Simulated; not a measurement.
All numbers below come from an electronic-structure code, DFT PBE, scalar-relativistic, plane waves, PAW. Cutoff 420 eV, Γ-centred meshes of about 0.25 Å⁻¹ or finer for metals and 0.3 Å⁻¹ for insulators (2π included), Gaussian smearing. No spin polarisation.

Temperature and zero-point effects are left out.

Compare these two cells of ScS₄, each relaxed at this level.

A.

```cif
data_structure
_symmetry_space_group_name_H-M 'C2/m'
_symmetry_Int_Tables_number 12
_cell_length_a 6.8499
_cell_length_b 3.4355
_cell_length_c 8.8313
_cell_angle_alpha 90.000
_cell_angle_beta 93.391
_cell_angle_gamma 90.000
_cell_volume 207.46
loop_
_atom_site_label
_atom_site_type_symbol
_atom_site_symmetry_multiplicity
_atom_site_Wyckoff_symbol
_atom_site_fract_x
_atom_site_fract_y
_atom_site_fract_z
_atom_site_occupancy
Sc1 Sc 2 a 0.00000 0.00000 0.00000 1
S1 S 4 i 0.80914 0.50000 0.83775 1
S2 S 4 i 0.74491 0.00000 0.57773 1
```

B.

```cif
data_structure
_symmetry_space_group_name_H-M 'P-3m1'
_symmetry_Int_Tables_number 164
_cell_length_a 3.5512
_cell_length_b 3.5512
_cell_length_c 10.8128
_cell_angle_alpha 90.000
_cell_angle_beta 90.000
_cell_angle_gamma 120.000
_cell_volume 118.09
loop_
_atom_site_label
_atom_site_type_symbol
_atom_site_symmetry_multiplicity
_atom_site_Wyckoff_symbol
_atom_site_fract_x
_atom_site_fract_y
_atom_site_fract_z
_atom_site_occupancy
Sc1 Sc 1 a 0.00000 0.00000 0.00000 1
S1 S 2 c 0.00000 0.00000 0.41239 1
S2 S 2 d 0.66667 0.33333 0.86113 1
```

Question: Which would you expect to be lower, and how large is the difference?

Answer: They are level within the accuracy (under 1 meV/atom apart). A has space group C2/m (No. 12), 20.7 Å³/atom and no gap on its mesh; B has space group P-3m1 (No. 164), 23.6 Å³/atom and no gap. Counting S atoms around Sc (those within 1.25 times the shortest such distance or 1.15 times the sum of covalent radii), A and B both have Sc 6. A holds S–S chains (shortest 2.20 Å); B holds S–S pairs (shortest 1.89 Å). Both come from trial cells of a structure search, whose lowest cell (P4/nbm, 22.2 Å³/atom) lies 127 meV/atom below the lower of the two.

For metals, differences of a few meV/atom aren't resolved. Weakly bound directions are ill-defined at this level, which has no dispersion term (C2/m, P-3m1), and this can change margins and order among such cells. In C2/m, P-3m1 an odd number of electrons in the primitive cell allows no gap without spin; a larger cell or a magnetic state could open one. Trial moments fell under 0.15 μB along the way in C2/m and P-3m1; another start might hold them. Cells relaxed within their symmetry can be saddle points. Some structure types and database cells were kept out of the candidates from the start, so a known form may be missing.

Wall time of the runs, where recorded: PBE single point (2 runs, 5 atoms), 10 to 14 s each; PBE cell relaxation (3 runs, 5 to 10 atoms), 71 s to 3.1 min each. They ran on one thread of AMD EPYC 7R43 (Zen 3). Launch command: `dft run input.yaml --threads 1 --pin off --max-ram 2560MiB --backend cpu --events-out ev --progress --plain --runs-dir out`. This isn't a like-for-like benchmark. The hosts were shared, and the program was a development build.
